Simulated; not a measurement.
This is a relaxation of cell and atoms with the program on MgO placed in the structure of BeO (space group No. 186); the level of theory is PBEsol. The starting cell was estimated from covalent radii.

```yaml
crystal:
  lattice:
    - [2.97095569, 0.0, 0.0]
    - [-1.48547785, 2.5729231, 0.0]
    - [0.0, 0.0, 4.82539829]
  atoms:
    - { symbol: Mg, position: [0.33333333, 0.66666667, 0.00016017] }
    - { symbol: Mg, position: [0.66666667, 0.33333333, 0.50016017] }
    - { symbol: O, position: [0.33333333, 0.66666667, 0.37733983] }
    - { symbol: O, position: [0.66666667, 0.33333333, 0.87733983] }
kpoints:
  mp_grid: { grid: [9, 9, 4] }
hamiltonian:
  xc: pbesol
scf:
  occupations: { method: fermi_dirac, width: 0.03 }
relax:
  f_tol: 0.01
  cell: {}
  max_steps: 120
```

The trajectory has 14 recorded frames, each with positions in Å and forces in eV/Å. The last, and any step after a large change of cell, is solved on a basis re-selected at its cell; pressure is positive in compression.

Step 1: energy 0.0 meV/atom from step 1, largest force component 0.148 eV/Å, pressure +52.08 GPa
```xyz
4
Lattice="2.9710 0.0000 0.0000 -1.4855 2.5729 0.0000 0.0000 0.0000 4.8254" Properties=species:S:1:pos:R:3:forces:R:3 pbc="T T T"
Mg    0.0000    1.7153    0.0008    0.0000    0.0000   -0.1476
Mg    1.4855    0.8576    2.4135    0.0000    0.0000   -0.1476
O     0.0000    1.7153    1.8208    0.0000    0.0000    0.1476
O     1.4855    0.8576    4.2335    0.0000    0.0000    0.1476
```

Step 2: energy -211.5 meV/atom from step 1, largest force component 0.186 eV/Å, pressure +27.25 GPa
```xyz
4
Lattice="3.0747 0.0000 0.0000 -1.5373 2.6627 0.0000 0.0000 0.0000 4.9302" Properties=species:S:1:pos:R:3:forces:R:3 pbc="T T T"
Mg    0.0000    1.7752   -0.0060    0.0000    0.0000   -0.1859
Mg    1.5373    0.8876    2.4591    0.0000    0.0000   -0.1859
O     0.0000    1.7752    1.8672    0.0000    0.0000    0.1859
O     1.5373    0.8876    4.3323    0.0000    0.0000    0.1859
```

Step 3: energy -321.9 meV/atom from step 1, largest force component 0.104 eV/Å, pressure +4.80 GPa
```xyz
4
Lattice="3.2087 0.0000 0.0000 -1.6044 2.7788 0.0000 0.0000 0.0000 5.0497" Properties=species:S:1:pos:R:3:forces:R:3 pbc="T T T"
Mg    0.0000    1.8526   -0.0201    0.0000    0.0000   -0.1041
Mg    1.6044    0.9263    2.5048    0.0000    0.0000   -0.1041
O     0.0000    1.8526    1.9264    0.0000    0.0000    0.1041
O     1.6044    0.9263    4.4512    0.0000    0.0000    0.1041
```

Step 4: energy -326.2 meV/atom from step 1, largest force component 0.064 eV/Å, pressure +0.47 GPa
```xyz
4
Lattice="3.2435 0.0000 0.0000 -1.6218 2.8090 0.0000 0.0000 0.0000 5.0681" Properties=species:S:1:pos:R:3:forces:R:3 pbc="T T T"
Mg    0.0000    1.8727   -0.0264    0.0000    0.0000   -0.0643
Mg    1.6218    0.9363    2.5076    0.0000    0.0000   -0.0643
O     0.0000    1.8727    1.9397    0.0000    0.0000    0.0644
O     1.6218    0.9363    4.4737    0.0000    0.0000    0.0644
```

Step 5: energy -326.5 meV/atom from step 1, largest force component 0.021 eV/Å, pressure +0.59 GPa
```xyz
4
Lattice="3.2469 0.0000 0.0000 -1.6235 2.8119 0.0000 0.0000 0.0000 5.0503" Properties=species:S:1:pos:R:3:forces:R:3 pbc="T T T"
Mg    0.0000    1.8746   -0.0323    0.0000    0.0000   -0.0211
Mg    1.6235    0.9373    2.4929    0.0000    0.0000   -0.0211
O     0.0000    1.8746    1.9388    0.0000    0.0000    0.0211
O     1.6235    0.9373    4.4639    0.0000    0.0000    0.0211
```

Step 6: energy -326.4 meV/atom from step 1, largest force component 0.000 eV/Å, pressure -0.08 GPa
```xyz
4
Lattice="3.2553 0.0000 0.0000 -1.6276 2.8191 0.0000 0.0000 0.0000 5.0422" Properties=species:S:1:pos:R:3:forces:R:3 pbc="T T T"
Mg    0.0000    1.8794   -0.0365    0.0000    0.0000    0.0002
Mg    1.6276    0.9397    2.4847    0.0000    0.0000    0.0002
O     0.0000    1.8794    1.9399    0.0000    0.0000   -0.0001
O     1.6276    0.9397    4.4610    0.0000    0.0000   -0.0001
```

Step 7: energy -326.5 meV/atom from step 1, largest force component 0.000 eV/Å, pressure 0.00 GPa
```xyz
4
Lattice="3.2545 0.0000 0.0000 -1.6272 2.8185 0.0000 0.0000 0.0000 5.0423" Properties=species:S:1:pos:R:3:forces:R:3 pbc="T T T"
Mg    0.0000    1.8790   -0.0363    0.0000    0.0000    0.0000
Mg    1.6272    0.9395    2.4849    0.0000    0.0000    0.0000
O     0.0000    1.8790    1.9398    0.0000    0.0000    0.0000
O     1.6272    0.9395    4.4609    0.0000    0.0000    0.0000
```

Step 8: energy -358.4 meV/atom from step 1, largest force component 0.003 eV/Å, pressure +3.56 GPa
```xyz
4
Lattice="3.2545 0.0000 0.0000 -1.6272 2.8185 0.0000 0.0000 0.0000 5.0423" Properties=species:S:1:pos:R:3:forces:R:3 pbc="T T T"
Mg    0.0000    1.8790   -0.0363    0.0000    0.0000   -0.0032
Mg    1.6272    0.9395    2.4849    0.0000    0.0000   -0.0032
O     0.0000    1.8790    1.9398    0.0000    0.0000    0.0032
O     1.6272    0.9395    4.4609    0.0000    0.0000    0.0032
```

Step 9: energy -361.1 meV/atom from step 1, largest force component 0.004 eV/Å, pressure +0.59 GPa
```xyz
4
Lattice="3.2883 0.0000 0.0000 -1.6442 2.8478 0.0000 0.0000 0.0000 5.0470" Properties=species:S:1:pos:R:3:forces:R:3 pbc="T T T"
Mg    0.0000    1.8985   -0.0422    0.0000    0.0000   -0.0036
Mg    1.6442    0.9493    2.4814    0.0000    0.0000   -0.0036
O     0.0000    1.8985    1.9474    0.0000    0.0000    0.0037
O     1.6442    0.9493    4.4709    0.0000    0.0000    0.0037
```

Step 10: energy -361.1 meV/atom from step 1, largest force component 0.002 eV/Å, pressure 0.00 GPa
```xyz
4
Lattice="3.2979 0.0000 0.0000 -1.6489 2.8561 0.0000 0.0000 0.0000 5.0388" Properties=species:S:1:pos:R:3:forces:R:3 pbc="T T T"
Mg    0.0000    1.9040   -0.0453    0.0000    0.0000   -0.0023
Mg    1.6489    0.9520    2.4741    0.0000    0.0000   -0.0023
O     0.0000    1.9040    1.9474    0.0000    0.0000    0.0025
O     1.6489    0.9520    4.4668    0.0000    0.0000    0.0025
```

Step 11: energy -362.3 meV/atom from step 1, largest force component 0.003 eV/Å, pressure +0.03 GPa
```xyz
4
Lattice="3.2979 0.0000 0.0000 -1.6489 2.8561 0.0000 0.0000 0.0000 5.0388" Properties=species:S:1:pos:R:3:forces:R:3 pbc="T T T"
Mg    0.0000    1.9040   -0.0453    0.0000    0.0000   -0.0026
Mg    1.6489    0.9520    2.4741    0.0000    0.0000   -0.0026
O     0.0000    1.9040    1.9474    0.0000    0.0000    0.0026
O     1.6489    0.9520    4.4668    0.0000    0.0000    0.0026
```

Step 12: energy -362.3 meV/atom from step 1, largest force component 0.001 eV/Å, pressure -0.02 GPa
```xyz
4
Lattice="3.3004 0.0000 0.0000 -1.6502 2.8583 0.0000 0.0000 0.0000 5.0312" Properties=species:S:1:pos:R:3:forces:R:3 pbc="T T T"
Mg    0.0000    1.9055   -0.0470    0.0000    0.0000   -0.0005
Mg    1.6502    0.9527    2.4686    0.0000    0.0000   -0.0005
O     0.0000    1.9055    1.9463    0.0000    0.0000    0.0005
O     1.6502    0.9527    4.4620    0.0000    0.0000    0.0005
```

Step 13: energy -362.3 meV/atom from step 1, largest force component 0.000 eV/Å, pressure 0.00 GPa
```xyz
4
Lattice="3.3016 0.0000 0.0000 -1.6508 2.8592 0.0000 0.0000 0.0000 5.0256" Properties=species:S:1:pos:R:3:forces:R:3 pbc="T T T"
Mg    0.0000    1.9062   -0.0481    0.0000    0.0000   -0.0003
Mg    1.6508    0.9531    2.4646    0.0000    0.0000   -0.0003
O     0.0000    1.9062    1.9453    0.0000    0.0000    0.0003
O     1.6508    0.9531    4.4581    0.0000    0.0000    0.0003
```

Step 14: energy -362.3 meV/atom from step 1, largest force component 0.000 eV/Å, pressure 0.00 GPa
```xyz
4
Lattice="3.3016 0.0000 0.0000 -1.6508 2.8592 0.0000 0.0000 0.0000 5.0256" Properties=species:S:1:pos:R:3:forces:R:3 pbc="T T T"
Mg    0.0000    1.9062   -0.0481    0.0000    0.0000   -0.0003
Mg    1.6508    0.9531    2.4646    0.0000    0.0000   -0.0003
O     0.0000    1.9062    1.9453    0.0000    0.0000    0.0003
O     1.6508    0.9531    4.4581    0.0000    0.0000    0.0003
```

The walk took 11 steps and changed the volume by +28.6 %. The last SCF, on a fresh basis, lies 362 meV an atom below the first. At the end: the symmetry is P6_3mc (No. 186, hexagonal); a = 3.302 Å, c = 5.026 Å in the conventional setting, 11.86 Å³ an atom. Mg has 4 O at 1.98–1.99 Å; O has 4 Mg at 1.98–1.99 Å.

Run as `dft run input.yaml --threads 2 --pin off --max-ram 2211MiB --backend cpu --events-out ev --progress --plain --runs-dir out`. Wall time 15 s on 2 threads of Arm Neoverse V2, on a shared host, load about 0.3 per core; peak host memory 0.32 GiB.

These are computed values for a spin-unpolarised cell that may be hypothetical; none is a measurement.
